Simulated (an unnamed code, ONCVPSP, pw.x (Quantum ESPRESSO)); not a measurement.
## Sc: does the ONCV potential hold in the solid?

scandium (Sc), optimised norm-conserving Vanderbilt (ONCV), made with ONCVPSP 4.0.1 (PBEsol, scalar-relativistic). Core [Ar], reference 3d1 4s2. Waves: 4s: rc 3.20 bohr, ncon 4, nbas 7, qcut 1.6 1/bohr, 1 projector; p scattering state at 0.29 Ha: rc 2.45 bohr, ncon 4, nbas 9, qcut 3.5 1/bohr, 1 projector; 3d: rc 2.05 bohr, ncon 4, nbas 9, qcut 9.2 1/bohr, 2 projectors, debl 2 Ha. Local part: polynomial inside 1.80 bohr (lpopt 3, dvloc0 2 Ha). Core correction: Teter function fitted to the true core (icmod 2), fcfact 0.35.

Crystal test: diamond Sc in pw.x 7.5, no spin, 8³ k-points, Fermi–Dirac smearing 0.01 Ry, cutoffs 70/280 Ry. The reference is all-electron LAPW (unnamed code) with the same functional, mesh and smearing; V0 and B0 come from Birch–Murnaghan fits to the pressures at five volumes. Errors are pseudo minus all-electron; Δ is the rms difference of the E(V) curves that follow from these fits, minima aligned, over ±6 % about the mean V0. Mesh and smearing are coarse, so the numbers serve the comparison and aren't converged zero-temperature values; the lattice is a test structure that the element need not adopt.

```json
{"V (Å³/atom)": "30.485", "P all-electron (GPa)": "0.52", "P pseudo (GPa)": "0.03"}
{"V (Å³/atom)": "31.288", "P all-electron (GPa)": "0.24", "P pseudo (GPa)": "-0.15"}
{"V (Å³/atom)": "32.090", "P all-electron (GPa)": "-0.01", "P pseudo (GPa)": "-0.33"}
{"V (Å³/atom)": "32.892", "P all-electron (GPa)": "-0.23", "P pseudo (GPa)": "-0.49"}
{"V (Å³/atom)": "33.694", "P all-electron (GPa)": "-0.43", "P pseudo (GPa)": "-0.65"}
```

All-electron: a0 = 6.354 Å (V0 = 32.07 Å³/atom), B0 = 9.5 GPa.

Pseudopotential: mean pressure error (GPa): -0.34; a0 (Å): 6.255; a0 error (%): -1.55; B0 error (%): -27.1; Δ (meV/atom): 2.8. The largest radius (3.20 bohr) exceeds half the bond length (2.60 bohr), so the spheres overlap, which is one possible source of error among others. This is a poor potential for the solid.

At the middle volume, how do free energy and pressure move when the wave cutoff is lowered (ecutrho kept at four times it)?

```json
{"cutoff (Ry)": "32", "shift of F (meV/atom)": "+850.1", "shift of P (GPa)": "-10.85"}
{"cutoff (Ry)": "42", "shift of F (meV/atom)": "+166.1", "shift of P (GPa)": "-4.28"}
{"cutoff (Ry)": "56", "shift of F (meV/atom)": "+7.0", "shift of P (GPa)": "-0.35"}
```

Input at the middle volume:

```
&control
  calculation='scf', prefix='x', pseudo_dir='./', outdir='./tmp', tstress=.true., disk_io='low'
/
&system
  ibrav=0, nat=2, ntyp=1, ecutwfc=70, ecutrho=280, nbnd=10,
  occupations='smearing', smearing='fd', degauss=0.01
/
&electrons
  conv_thr=1e-09, mixing_beta=0.4, electron_maxstep=70
/
ATOMIC_SPECIES
Sc 1.0 Sc.UPF
CELL_PARAMETERS angstrom
  0.00000000 3.17777569 3.17777569
  3.17777569 0.00000000 3.17777569
  3.17777569 3.17777569 0.00000000
ATOMIC_POSITIONS crystal
Sc 0.0000 0.0000 0.0000
Sc 0.2500 0.2500 0.2500
K_POINTS automatic
8 8 8 0 0 0
```

```bash
pw.x < Sc.scf.in > Sc.scf.out
```

Lines of the output:

```
Message from routine setup:
     using ibrav=0 with symmetry is DISCOURAGED, use correct ibrav instead
     lattice parameter (alat)  =       8.4925  a.u.
     unit-cell volume          =     433.1081 (a.u.)^3
     number of electrons       =         6.00
     number of Kohn-Sham states=           10
     kinetic-energy cutoff     =      70.0000  Ry
     charge density cutoff     =     280.0000  Ry
     scf convergence threshold =      1.0E-09
     Exchange-correlation= PBESOL
     number of k points=    29  Fermi-Dirac smearing, width (Ry)=  0.0100
     iteration #  1     ecut=    70.00 Ry     beta= 0.40
     total energy              =      -9.63975068 Ry
     estimated scf accuracy    <       0.00176124 Ry
     iteration #  2     ecut=    70.00 Ry     beta= 0.40
     total energy              =      -9.64051173 Ry
     estimated scf accuracy    <       0.00027830 Ry
     iteration #  3     ecut=    70.00 Ry     beta= 0.40
     total energy              =      -9.64060373 Ry
     estimated scf accuracy    <       0.00010857 Ry
     iteration #  4     ecut=    70.00 Ry     beta= 0.40
     total energy              =      -9.64061627 Ry
     estimated scf accuracy    <       0.00001584 Ry
     iteration #  5     ecut=    70.00 Ry     beta= 0.40
     total energy              =      -9.64062513 Ry
     estimated scf accuracy    <       0.00000264 Ry
     iteration #  6     ecut=    70.00 Ry     beta= 0.40
     total energy              =      -9.64062618 Ry
     estimated scf accuracy    <       0.00000014 Ry
     iteration #  7     ecut=    70.00 Ry     beta= 0.40
     total energy              =      -9.64062631 Ry
     estimated scf accuracy    <       0.00000005 Ry
     iteration #  8     ecut=    70.00 Ry     beta= 0.40
     the Fermi energy is     2.8999 ev
!    total energy              =      -9.64062632 Ry
     estimated scf accuracy    <          6.6E-10 Ry
     smearing contrib. (-TS)   =      -0.02475976 Ry
     The total energy is F=E-TS. E is the sum of the following terms:
     one-electron contribution =       4.35014836 Ry
     hartree contribution      =       0.36064594 Ry
     xc contribution           =      -6.25336073 Ry
     ewald contribution        =      -8.07330013 Ry
     convergence has been achieved in   8 iterations
          total   stress  (Ry/bohr**3)                   (kbar)     P=       -3.28
```

The 8 pw.x runs together took about 85 s on one core of a shared server CPU.
